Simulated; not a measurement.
An ordered 8-atom cell of AlIn3Sb4 on the zincblende lattice (I-42m) was put through the program (plane waves). It starts from a guessed cell.

The cell given to it:
```xyz
8
Lattice="-3.1516 3.1516 6.3032 3.1516 -3.1516 6.3032 3.1516 3.1516 -6.3032" Properties=species:S:1:pos:R:3 pbc="T T T"
Al    0.0000    0.0000    0.0000
Sb    1.5758    1.5758    1.5758
In    0.0000    3.1516    3.1516
Sb    1.5758   -1.5758    4.7274
In    0.0000    0.0000    6.3032
Sb    1.5758    1.5758    7.8790
In    3.1516    0.0000    3.1516
Sb   -1.5758    1.5758    4.7274
```

What the program printed (shortened):
```
Pseudopotential: Al, paw, valence charge 3, recommended cutoff 420 eV (normal)
Pseudopotential: Sb, paw, valence charge 15, recommended cutoff 420 eV (normal)
Pseudopotential: In, paw, valence charge 13, recommended cutoff 420 eV (normal)
Functional definition: PBE
Crystal: 8 atoms, lattice volume = 250.431 Å³
Basis set: ecut = 420 eV, 4909 PW (Γ)
Bands: 62, of which v1, the nominal top of the filled ones, is band 51 counted from 1 (50 counted from 0)
Symmetry: 8 space group operations
Space group: I-42m (ITA 121)
k-points: 30 of 216 (time reversal used)
preconditioner: auto → Resta (q_TF=auto, 2.349 Å⁻¹)  ε∞=3.1  [σ=0.020 eV  ℏωp=18.5 eV]
relax step 1: F+E_penalty+E_count = -43269.41426834 eV  max|allowed force component| = 5.964e-1 eV/Å  Δτ_max = 0.0000 Å  P = +5.680 GPa  Ω = 250.431 Å³
relax step 2: F+E_penalty+E_count = -43269.92356281 eV  max|allowed force component| = 5.102e-1 eV/Å  Δτ_max = 0.1950 Å  P = -0.798 GPa  Ω = 285.197 Å³
relax step 3: F+E_penalty+E_count = -43270.06190903 eV  max|allowed force component| = 3.036e-2 eV/Å  Δτ_max = 0.0847 Å  P = -0.400 GPa  Ω = 281.038 Å³
relax step 4: F+E_penalty+E_count = -43270.06616328 eV  max|allowed force component| = 9.027e-3 eV/Å  Δτ_max = 0.0048 Å  P = -0.074 GPa  Ω = 278.655 Å³
relax step 5: F+E_penalty+E_count = -43270.06644220 eV  max|allowed force component| = 1.343e-3 eV/Å  Δτ_max = 0.0016 Å  P = +0.002 GPa  Ω = 278.122 Å³
relax step 6: F+E_penalty+E_count = -43270.07158051 eV  max|allowed force component| = 1.292e-3 eV/Å  Δτ_max = 0.0000 Å  P = -0.007 GPa  Ω = 278.122 Å³  (SCF on a basis re-selected at this cell)
Free energy (F): -43270.071581 eV
Internal energy: -43270.071227 eV  (E = F + TS)
E sigma→0 (E₀):  -43270.071404 eV
Entropy (-TS):   -0.000354 eV (-0.044 meV/atom)
Fermi energy:    6.394687 eV
--- Per-component energies (eV) ---
  E_band       = -1052.828982
  E_kinetic    = 1576.159573
  E_local      = -11949.660884
  E_nonlocal   = 2563.075120
  E_hartree    = 5182.657875
  E_xc         = -1236.099691
  E_vxc        = -707.535032
  E_paw        = -31237.989495
  E_vpaw       = -2900.183584
  E_ewald      = -8168.213795
  E_smearing   = -0.000354
--- Forces (eV/Å), atoms counted from 1 ---
  atom   1  Al      0.00000      0.00000      0.00000
  atom   2  Sb    -0.00069    -0.00069    -0.00129
  atom   3  In      0.00000      0.00000      0.00000
  atom   4  Sb      0.00069    -0.00069      0.00129
  atom   5  In      0.00000      0.00000      0.00000
  atom   6  Sb      0.00069      0.00069    -0.00129
  atom   7  In      0.00000      0.00000      0.00000
  atom   8  Sb    -0.00069      0.00069      0.00129
--- Stress (GPa, compression-positive) ---
       -0.006134       0.000000       0.000000
        0.000000      -0.006134       0.000000
        0.000000       0.000000      -0.007359
  P = ⅓ Tr σ = -0.0065 GPa (-0.065 kbar)
--- Relaxed structure (5 steps of the walk, 5 accepted, 1 SCFs on fresh bases) ---
  F+E_penalty+E_count = -43270.07158051 eV   max|allowed force component| = 1.292e-3 eV/Å
  cell:  # Å, volume = 278.1217 Å³
    - [-3.264044, 3.264044, 6.526237]
    - [3.264044, -3.264044, 6.526237]
    - [3.264044, 3.264044, -6.526237]
  atoms:
    - { symbol: Al, position: [0.000000, 0.000000, 0.000000] }
    - { symbol: Sb, position: [0.359597, 0.359597, 0.477973] }
    - { symbol: In, position: [0.750000, 0.250000, 0.500000] }
    - { symbol: Sb, position: [0.118376, 0.640403, 0.000000] }
    - { symbol: In, position: [0.500000, 0.500000, 0.000000] }
    - { symbol: Sb, position: [0.881624, 0.881624, 0.522027] }
    - { symbol: In, position: [0.250000, 0.750000, 0.500000] }
    - { symbol: Sb, position: [0.640403, 0.118376, 0.000000] }
```

Problem. Which of these blocks stood in the input: relax, gw, phonons, dielectric, magnetization (spin_orbit)?

Solution. relax. The relax steps with a changing cell volume need the relax block with cell.

Problem. Which k mesh was typed?

Solution. 6×6×6, Γ-centred.

Problem. How were the bands filled?

Solution. With smearing of width σ = 0.02 eV (Fermi-Dirac in this run).

Run as `dft run input.yaml --threads 2 --pin off --max-ram 20275MiB --backend cpu --events-out ev --progress --plain --runs-dir out`. It took 76 s on 2 threads of AMD EPYC 7R13 Processor (Zen 3), on a shared host, load about 1.4 per core; peak host memory 0.99 GiB.

No spin polarisation. The prototype was imposed, so other structures may be more stable.
